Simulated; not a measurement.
Level of theory: DFT PBE, scalar-relativistic, plane waves, PAW. All cells share a 420 eV cutoff and Γ-centred k meshes spaced at most about 0.3 Å⁻¹ (about 0.25 or finer for metals, 2π included). Spin is collinear in cells that carry moments; the others ran without spin or lost their moments.

All energies are static (0 K, no zero-point motion).

Compare these two cells of Na6N, each relaxed at this level.

A. (parallel moments up to 2.8 μB)

```xyz
7
Lattice="8.3375 0.0000 0.0000 0.0000 8.3375 0.0000 0.0000 0.0000 8.3375" Properties=species:S:1:pos:R:3 pbc="T T T"
Na    1.6461    4.1687    4.1687
Na    4.1687    4.1687    6.6913
Na    4.1687    4.1687    1.6461
Na    4.1687    1.6461    4.1687
Na    4.1687    6.6913    4.1687
Na    6.6913    4.1687    4.1687
N     0.0000    0.0000    0.0000
```

B. (no moments)

```xyz
7
Lattice="8.0929 0.0000 0.0000 0.0000 8.0929 0.0000 0.0000 0.0000 8.0929" Properties=species:S:1:pos:R:3 pbc="T T T"
Na    0.0000    0.0000    2.4623
Na    0.0000    0.0000    5.6306
Na    2.4623    0.0000    0.0000
Na    5.6306    0.0000    0.0000
Na    0.0000    2.4623    0.0000
Na    0.0000    5.6306    0.0000
N     4.0464    4.0464    4.0464
```

Question: Which magnetic state is lower, and by how much?

Answer: A is lower, by 293 meV/atom. The two are one arrangement of atoms in two magnetic states, so this is the energy between those states, with the strain that each brings. A has space group Pm-3m (No. 221), 82.8 Å³/atom and no gap on its mesh; B has space group Pm-3m (No. 221), 75.7 Å³/atom and no gap. The lower one is the more open, so pressure narrows the difference. Even the lower one lies +1.08 eV/atom against the reference forms of the elements (uncorrected), so neither is stable at this level. In A, Na is surrounded by 1 Na at 3.29 Å, 4 Na at 3.57 Å, 1 Na at 5.05 Å and 4 N at 6.12 Å; N is surrounded by 24 Na at 6.12 Å (long contacts). In B, Na has 1 Na at 3.17 Å, 4 Na at 3.48 Å, 1 Na at 4.92 Å and 4 N at 5.94 Å; around N lie 24 Na at 5.94 Å (long contacts). Both come from invented guesses. The lowest form computed isn't among them: it has space group Fm-3m (No. 225), 35.3 Å³/atom and lies 0.90 eV/atom below the best shown.

The magnetic state reached may not be the lowest.
